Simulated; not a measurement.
# The perfect zigzag BP nanoribbon (N = 2, H edges), part 2 of 3

Wanted: the relaxed geometry and the bands of the zigzag BP nanoribbon (N = 2, H edges).

DFT PBE, plane waves, PAW; relaxation of a wire's period (the session's first sound run).

So far. Step 2 (Relaxation of atoms and period): The cell's length comes to 3.227 Å with no moment.

### Step 3. The wire at its relaxed period

This step: DFT PBE, plane waves, PAW; channels and complex bands of a perfect wire.

At the relaxed period the Bloch states of the perfect wire are found at each energy: those that move forward count the open channels, and those that decay describe how a disturbance dies away inside the wire itself. An energy step of 0.035 eV is under the 0.039 eV that the program asks for its thermal average at 300 K.

The input, input.yaml:

```yaml
crystal:
  lattice:
    - [13.25, 0.0, 0.0]
    - [0.0, 7.0, 0.0]
    - [0.0, 0.0, 3.2271914397]
  atoms:
    - { symbol: H, position: [0.263047803, 0.5, 0.0] }
    - { symbol: B, position: [0.353298496, 0.5, 0.0] }
    - { symbol: P, position: [0.628649496, 0.5, 0.0] }
    - { symbol: H, position: [0.735109883, 0.5, 0.0] }
    - { symbol: P, position: [0.421757405, 0.5, 0.5] }
    - { symbol: B, position: [0.563419935, 0.5, 0.5] }
kpoints:
  mp_grid: { grid: [1, 1, 25] }
  band_path: { path: ["Γ", Z], npoints: 50 }
scf:
  occupations: { method: fermi_dirac, width: 0.05 }
hamiltonian:
  xc: pbe
output:
  transmission:
    e_range: [-2, 2]
    de: 0.035
    kmesh: [1, 1]
    reduced_basis: true
    leads: [[0, 0]]
  dos: { e_range: [-5, 4] }
  write_potential: true
  write_density: true
  volumetric_format: npy
  elf: true
```

Command:

```bash
$ dft run input.yaml --threads 4 --pin off --max-ram 16384MiB --backend cpu --events-out ev --progress --plain --runs-dir out
```

Numbers of over 12 decimals in the logs are rounded to 6 here.

The program printed:

```text
[...]
Crystal: 6 atoms, lattice volume = 299.322 Å³
Basis set: ecut = 420 eV, 5877 PW (Γ)
Bands: 15, of which v1, the nominal top of the filled ones, is band 9 counted from 1 (8 counted from 0)
Symmetry: 4 space group operations
[...]
k-points: 13 of 25
[...]
SCF iter   1: F=—  HF=-1854.602368 eV  |F-HF|=—  |Δ(HF+E_count)|=         —  Δρ=1.76e-3  dr2=2.41e-2  ethr=1.77e-3  ⟨swp⟩=10.8  Hψ=1716  notcnv=0
[...]
SCF iter   7: F=-1854.607158 eV  HF=-1854.607158 eV  |F-HF|=1.99e-7  |Δ(HF+E_count)|=   2.33e-6  Δρ=5.02e-6  dr2=6.91e-8  ethr=5.56e-10  ⟨swp⟩=11.1  Hψ=1086  notcnv=0
SCF 1 converged in 7 iterations: F = -1854.607158 eV  dr2 = 6.91e-8
[...]
NSCF: frozen V_eff on 51 k-points
transmission: 4 of 24 steps passed
transmission: 8 of 24 steps passed
[...]
transmission: 24 of 24 steps passed
WARN: The output density's exchange-correlation potential varies sharply where the density is thin. Do not read a vacuum level from v_tot or v_xc, or from such a field of the output density. On a cell that repeats whose density bears no net charge and no dipole along the vacuum's axis use v_es (v_loc + v_h of the components); under efield.dipole_correction with no amplitude use v_es + v_field, which holds any externa [...]
Second SCF, for the conductance: iteration 1, dr2 7.405e-8 eV
Second SCF, for the conductance: iteration 2, dr2 1.541e-8 eV
Second SCF, for the conductance: iteration 3, dr2 4.291e-9 eV
transmission: 4 of 24 steps passed
transmission: 8 of 24 steps passed
[...]
transmission: 24 of 24 steps passed
SCF converged after 7 iterations
Free energy (F): -1854.607158 eV
[...]
Internal energy: -1854.607158 eV  (E = F + TS)
E sigma→0 (E₀):  -1854.607158 eV
Entropy (-TS):   -0.000001 eV (-0.000 meV/atom)
Fermi energy:    -2.058779 eV
[...]
--- Band table (eV; the first three rows and the last of 13) ---
  k-point 0: bands = [... 5 lower, -5.8718, -5.2244, -4.6892, -4.4729, 0.3977, 0.5401, 1.0747, 1.4007, ... 2 higher]
  k-point 1: bands = [... 5 lower, -5.9767, -5.2271, -4.7860, -4.4533, 0.3947, 0.6664, 1.0924, 1.4189, ... 2 higher]
  k-point 2: bands = [... 5 lower, -5.9264, -5.2435, -5.0520, -4.3947, 0.3824, 1.0050, 1.1437, 1.4598, ... 2 higher]
  k-point 12: bands = [... 5 lower, -6.8116, -6.4602, -3.5978, -2.7997, -1.3187, -0.5856, 1.1108, 1.4785, ... 2 higher]
--- Transmission ---
  basis      : 819 plane waves across, 4 finite elements along
  points     : 1, standing for a mesh of 1 x 1
  filling    : by a second SCF (3 iterations) under fermi_dirac of width 0.025852 eV on a mesh of 1 x 1 x 48, whose Fermi level is -2.059636 eV
  energies   : 115 from -2.000000 to 1.990000 eV about the Fermi level, 0.035000 eV apart; the leads are filled to 0.000000 eV, and channels, transmission and decay are at -0.005000 eV
  crystal 0  : H2B2P2, at the sites [0, 0], period 3.2272 Å: whole cells are its period
    offset         : up to 0.0000 Å between an atom of the period and one for which it stands
    filled         : 0.2 meV over the level at which it is neutral
    channels       : 0.000000e0 a spin
    conductance    : 2.2187e3 S/m² at 300 K; may be off by some 0.4 % by where its bands' edges are placed, 0.0 % from the distance to neutral
    slowest decay  : 0.1261 /Å at (0.0000, 0.0000)
```

It took 2.4 min on 4 threads of Arm Neoverse V1, shared host; peak memory 0.88 GiB; 8.3 min of CPU time.

Reading the cycles: dr2 is the Hartree energy of the density residual (eV), the measure of convergence; HF is the Harris–Foulkes estimate of the energy, which meets the free energy F at convergence.

Numbers from this step:

- channels at the energy nearest the Fermi level, one spin: 0
- conductance of the lead as this run defines it: 2.66e-11 G₀
- slowest decay in the lead at the energy nearest the Fermi level: 0.1261 Å⁻¹
- band gap: 1.331 eV

Table of open channels of the lead, one spin by energy, zero at the Fermi level:

```csv
energy (eV),"open channels of the lead, one spin"
-2.000,2
-1.790,2
-1.615,2
-1.405,1
-1.195,1
-0.985,1
-0.810,1
-0.600,0
-0.390,0
-0.215,0
-0.005,0
0.205,0
0.415,0
0.590,0
0.800,1
1.010,1
1.185,1
1.395,1
1.605,2
1.815,2
```

The slowest values at each energy, most degenerate partners merged, listed up to 1.5 1/Å. The Im kz of the slowest decaying states by energy, zero at the Fermi level:

```csv
energy (eV),decay 1 (Å⁻¹),decay 2 (Å⁻¹),decay 3 (Å⁻¹),decay 4 (Å⁻¹)
-2.0000,0.182,0.267,0.625,0.669
-1.7550,0.208,0.275,0.633,0.669
-1.5100,0.228,0.280,0.638,0.668
-1.2650,0.0768,0.244,0.284,0.639
-0.9850,0.0818,0.258,0.287,0.637
-0.7400,0.266,0.289,0.633,0.652
-0.4950,0.0902,0.272,0.290,0.626
-0.2500,0.120,0.273,0.291,0.618
-0.0050,0.126,0.271,0.292,0.607
0.2400,0.117,0.266,0.293,0.595
0.4850,0.0861,0.259,0.292,0.580
0.7650,0.249,0.290,0.561,0.575
1.0100,0.0679,0.237,0.286,0.542
1.2550,0.0552,0.223,0.281,0.520
1.5000,0.206,0.274,0.495,0.513
1.7450,0.186,0.266,0.467,0.487
```

Electronic bands along the path, in eV, zero at the Fermi level:

```csv
point,band 6,band 7,band 8,band 9,band 10,band 11,band 12,band 13
Γ,-3.81,-3.17,-2.63,-2.41,2.46,2.60,3.13,3.46
halfway,-4.60,-3.53,-3.19,-1.67,1.96,3.10,4.00,4.22
Z,-4.75,-4.41,-1.50,-0.76,0.77,1.41,3.17,3.53
```

Electrostatic potential energy in the ca plane at fractional y = 0.500, with atoms of H and B and P within 0.2 Å of it. With pseudopotentials it is smooth inside the atoms' cores, unlike the true potential.

Ten even steps from '_' (-65 eV) to '@' (2 eV), each cell a mean:
```
@@@@@@@@@@@@@@@@@@@@@@@@@@@@@@@@@@
@@@@@@@@@@@@@@@@@@@@@@@@@@@@@@@@@@
@@@@@@@@@@@@@@@@@@@@@@@@@@@@@@@@@@
@@@@@@@@@@@@@@@@@@@@@@@@@@@@@@@@@@
@@@@@@@@@@@@@@@@@@@@@@@@@@@@@@@@@@
**##%%@@@@@@@@@@@@@@@@@@@@@@@@%%##
--==##@@@@@@@@@@@@@@@@@@@@@@@@##==
====++##%%%%@@@@@@@@@@@@%%%%##++==
______--**%%%%%%%%%%%%%%%%**--____
....::++####**==----==**####++::..
####%%%%%%##==..____..==##%%%%%%##
@@@@@@@@@@%%##********##%%@@@@@@@@
@@@@@@@@%%##**========**##%%@@@@@@
@@@@%%%%##==..________..==##%%%%@@
--==++####**==::....::==**####++==
____::++%%%%%%%%%%%%%%%%%%%%++::__
++**##%%@@@@@@@@@@@@@@@@@@@@%%##**
::==##@@@@@@@@@@@@@@@@@@@@@@@@##==
%%%%@@@@@@@@@@@@@@@@@@@@@@@@@@@@%%
@@@@@@@@@@@@@@@@@@@@@@@@@@@@@@@@@@
@@@@@@@@@@@@@@@@@@@@@@@@@@@@@@@@@@
@@@@@@@@@@@@@@@@@@@@@@@@@@@@@@@@@@
@@@@@@@@@@@@@@@@@@@@@@@@@@@@@@@@@@
@@@@@@@@@@@@@@@@@@@@@@@@@@@@@@@@@@
```
Columns run along c (3.2 Å; values clipped at the 3rd and 97th percentile), rows up along a (13.2 Å). Atoms in or near the plane, at fractional coordinates: H at (0.00, 0.26), B at (0.00, 0.35), P at (0.00, 0.63), H at (0.00, 0.74), P at (0.50, 0.42), B at (0.50, 0.56).

Valence density in the ca plane at fractional y = 0.500, with atoms of H and B and P within 0.2 Å of it. It is the smooth field of the valence electrons, not physical close to the nuclei.

Ten even steps from '_' (0.0 e/Å³) to '@' (1.6 e/Å³), each cell a mean:
```
__________________________________
__________________________________
__________________________________
__________________________________
__________________________________
----....____________________....--
@@##==::..________________..::==##
**++==--::..____________..::--==++
....::====--::::::::::::--====::..
::--==******++========++******==--
::::::----======----======----::::
______....::--++++++++--::....____
______..::--====++++====--::..____
..::::--====--::....::--====--::::
====++++****++--::::--++****++++==
----======--::::::::::::--======--
##**==--::..____________..::--==**
@@##==::..________________..::==##
::....________________________....
__________________________________
__________________________________
__________________________________
__________________________________
__________________________________
```
Columns run along c (3.2 Å), rows up along a (13.2 Å). Atoms in or near the plane, at fractional coordinates: H at (0.00, 0.26), B at (0.00, 0.35), P at (0.00, 0.63), H at (0.00, 0.74), P at (0.50, 0.42), B at (0.50, 0.56).

ELF in the ca plane at fractional y = 0.500, with atoms of H and B and P within 0.2 Å of it. It is the smooth field of the valence electrons, not physical close to the nuclei.

Ten even steps from '0' (0.00 × 1e-1) to '9' (10.00 × 1e-1), each cell a mean:
```
00000000000000000
00000000000000000
11000000000000001
66542000000002456
99987300000037899
99999620000269999
99998510000158999
87765321111235677
00157775445777510
12689985335899862
34577651001567754
00124678888764210
01134677777764311
44677630000367764
34799984114899974
11367765445677631
98876421111246788
99999620000269999
99999720000279999
99997300000037999
87652000000002567
22100000000000012
00000000000000000
00000000000000000
```
Columns run along c (3.2 Å), rows up along a (13.2 Å). Atoms in or near the plane, at fractional coordinates: H at (0.00, 0.26), B at (0.00, 0.35), P at (0.00, 0.63), H at (0.00, 0.74), P at (0.50, 0.42), B at (0.50, 0.56).

By hand: a barrier of this wire, of length L, would pass T ∝ exp(−2κL) at this energy; with κ = 0.126 Å⁻¹ one decade takes ln 10 / (2κ) = 9.13 Å.

At the computed energy nearest the Fermi level there are 0 channels a spin, and the thermal average gives 2.7e-11 G₀; the gap is 1.33 eV.

### Step 4. Levels at the same atoms, level LDA, cutoff 420 eV

This step: DFT LDA, plane waves, PAW; bands of a perfect wire at the PBE geometry.

The atoms stay at the PBE geometry and the functional changes. At fixed atoms LDA and the gradient-corrected functionals usually give like bands; this run checks that. Against the first PBE run of this kind, the mesh along the wire has 19 points against 25.

input.yaml, the sections that differ from step 3:

```yaml
kpoints:
  mp_grid: { grid: [1, 1, 19] }
  band_path: { path: ["Γ", Z], npoints: 50 }
hamiltonian:
  xc: lda
# crystal, scf: as in step 3
# output: removed
```

The program printed:

```text
[...]
Crystal: 6 atoms, lattice volume = 299.322 Å³
Basis set: ecut = 420 eV, 5877 PW (Γ)
Bands: 15, of which v1, the nominal top of the filled ones, is band 9 counted from 1 (8 counted from 0)
Symmetry: 4 space group operations
[...]
k-points: 10 of 19
[...]
SCF iter   1: F=—  HF=-1781.571389 eV  |F-HF|=—  |Δ(HF+E_count)|=         —  Δρ=4.02e-3  dr2=6.50e-2  ethr=1.77e-3  ⟨swp⟩=10.7  Hψ=1364  notcnv=0
[...]
SCF iter   8: F=-1781.565634 eV  HF=-1781.565634 eV  |F-HF|=2.68e-8  |Δ(HF+E_count)|=   3.88e-7  Δρ=1.92e-6  dr2=1.32e-8  ethr=5.56e-10  ⟨swp⟩=13.3  Hψ=717  notcnv=0
SCF 1 converged in 8 iterations: F = -1781.565634 eV  dr2 = 1.32e-8
[...]
SCF converged after 8 iterations
Free energy (F): -1781.565634 eV
[...]
Internal energy: -1781.565633 eV  (E = F + TS)
E sigma→0 (E₀):  -1781.565633 eV
Entropy (-TS):   -0.000001 eV (-0.000 meV/atom)
Fermi energy:    -2.238049 eV
[...]
--- Band table (eV; the first three rows and the last of 10) ---
  k-point 0: bands = [... 5 lower, -6.0217, -5.3068, -4.8327, -4.6381, 0.1647, 0.3524, 0.9965, 1.3002, ... 2 higher]
  k-point 1: bands = [... 5 lower, -6.1467, -5.3138, -4.9964, -4.6041, 0.1606, 0.5660, 1.0267, 1.3241, ... 2 higher]
  k-point 2: bands = [... 5 lower, -6.0447, -5.4239, -5.3481, -4.5026, 0.1385, 1.0519, 1.1333, 1.3858, ... 2 higher]
  k-point 9: bands = [... 5 lower, -6.9681, -6.5112, -3.7869, -2.9373, -1.5526, -0.7342, 0.9571, 1.2126, ... 2 higher]
```

It took 5.3 s on 4 threads; peak memory 0.46 GiB; 20 s of CPU time.

This step gave:

```
band gap : 1.261 eV
```

Electronic bands along the path, in eV, zero at the Fermi level:

```csv
point,band 6,band 7,band 8,band 9,band 10,band 11,band 12,band 13
Γ,-3.78,-3.07,-2.59,-2.40,2.40,2.59,3.23,3.54
halfway,-4.55,-3.45,-3.19,-1.65,1.94,3.10,4.07,4.20
Z,-4.73,-4.29,-1.48,-0.74,0.73,1.40,3.21,3.43
```

The gap is 1.26 eV, against 1.33 eV under PBE at the relaxed period.

### Step 5. Another level of theory, level PBEsol, cutoff 420 eV

This step: DFT PBEsol, plane waves, PAW; bands of a perfect wire at the PBE geometry.

The atoms stay at the PBE geometry and the functional changes. At fixed atoms LDA and the gradient-corrected functionals usually give like bands; this run checks that. Against the first PBE run of this kind, the mesh along the wire has 19 points against 25.

input.yaml, as its differences from that of step 4:

```diff
@@ -18,2 +18,2 @@
 hamiltonian:
-  xc: lda
+  xc: pbesol
```

The program printed:

```text
[...]
Crystal: 6 atoms, lattice volume = 299.322 Å³
Basis set: ecut = 420 eV, 5877 PW (Γ)
Bands: 15, of which v1, the nominal top of the filled ones, is band 9 counted from 1 (8 counted from 0)
Symmetry: 4 space group operations
[...]
k-points: 10 of 19
[...]
--- Band table (eV; the first three rows and the last of 10) ---
  k-point 0: bands = [... 5 lower, -5.8685, -5.1810, -4.6775, -4.4986, 0.3581, 0.4855, 1.1409, 1.4433, ... 2 higher]
  k-point 1: bands = [... 5 lower, -6.0065, -5.1880, -4.8437, -4.4646, 0.3530, 0.7027, 1.1702, 1.4776, ... 2 higher]
  k-point 2: bands = [... 5 lower, -5.9045, -5.2780, -5.2216, -4.3630, 0.3279, 1.1893, 1.2861, 1.5584, ... 2 higher]
  k-point 9: bands = [... 5 lower, -6.8261, -6.4103, -3.6496, -2.8027, -1.3819, -0.5763, 1.0933, 1.4253, ... 2 higher]
[key lines of the parts left out:]
SCF converged after 8 iterations
Free energy (F): -1815.902093 eV
Fermi energy:    -2.086300 eV
```

Elapsed: 5.2 s, on 4 threads; peak memory 0.47 GiB.

The gap is 1.30 eV, against 1.33 eV under PBE at the relaxed period.

### Step 6. Another level of theory, level r2SCAN, cutoff 500 eV

This step: DFT r2SCAN, plane waves, PAW; bands of a perfect wire at the PBE geometry.

The atoms stay at the PBE geometry and the functional changes. r2SCAN also reads the kinetic-energy density; it often gives larger moments and wider gaps than PBE, at a higher cost. Against the first PBE run of this kind, the cutoff is 500 eV against 420 and the mesh along the wire has 19 points against 25.

input.yaml, as its differences from that of step 5:

```diff
@@ -18,2 +18,2 @@
 hamiltonian:
-  xc: pbesol
+  xc: r2scan
```

The program printed:

```text
[...]
Crystal: 6 atoms, lattice volume = 299.322 Å³
Basis set: ecut = 500 eV, 7547 PW (Γ), exchange–correlation on 400×216×96 points (64 copies of the dense FFT grid, shifted against one another)
Bands: 15, of which v1, the nominal top of the filled ones, is band 9 counted from 1 (8 counted from 0)
Symmetry: 4 space group operations
[...]
k-points: 10 of 19
[...]
--- Band table (eV; the first three rows and the last of 10) ---
  k-point 0: bands = [... 5 lower, -6.1608, -5.4980, -4.9263, -4.6818, 0.6246, 0.7357, 1.5807, 1.8611, ... 2 higher]
  k-point 1: bands = [... 5 lower, -6.2660, -5.5042, -5.0984, -4.6458, 0.6179, 0.9614, 1.6319, 1.9315, ... 2 higher]
  k-point 2: bands = [... 5 lower, -6.1578, -5.5544, -5.5344, -4.5381, 0.5871, 1.5238, 1.7533, 1.9546, ... 2 higher]
  k-point 9: bands = [... 5 lower, -7.1471, -6.8338, -3.7769, -2.9272, -1.2185, -0.4380, 1.3605, 1.7835, ... 2 higher]
[key lines of the parts left out:]
SCF converged after 8 iterations
Free energy (F): -1863.037946 eV
Fermi energy:    -2.069212 eV
```

The job ended after 12 s (4 threads; peak memory 0.92 GiB; 44 s of CPU time).

The gap is 1.58 eV, against 1.33 eV under PBE at the relaxed period.

### Step 7. Side by side

Times are for 4 threads of Arm Neoverse V1, shared host. The series side by side:

```csv
no.,level,band gap (eV),time,memory (GiB)
1,LDA,1.261,5.3 s,0.46
2,PBEsol,1.299,5.2 s,0.47
3,r2SCAN,1.583,12 s,0.92
```

(Continued in part 3 of 3.)

[Logs are printed without paths, hosts, clocks, repeated set-up lines and the standing remarks that a program may print on its own settings, such as how far it seeks lower states.]

[Hosts, paths, dates, database ids (printed as entryN), source tags and the programs' standing remarks are cut or masked in the printed files.]
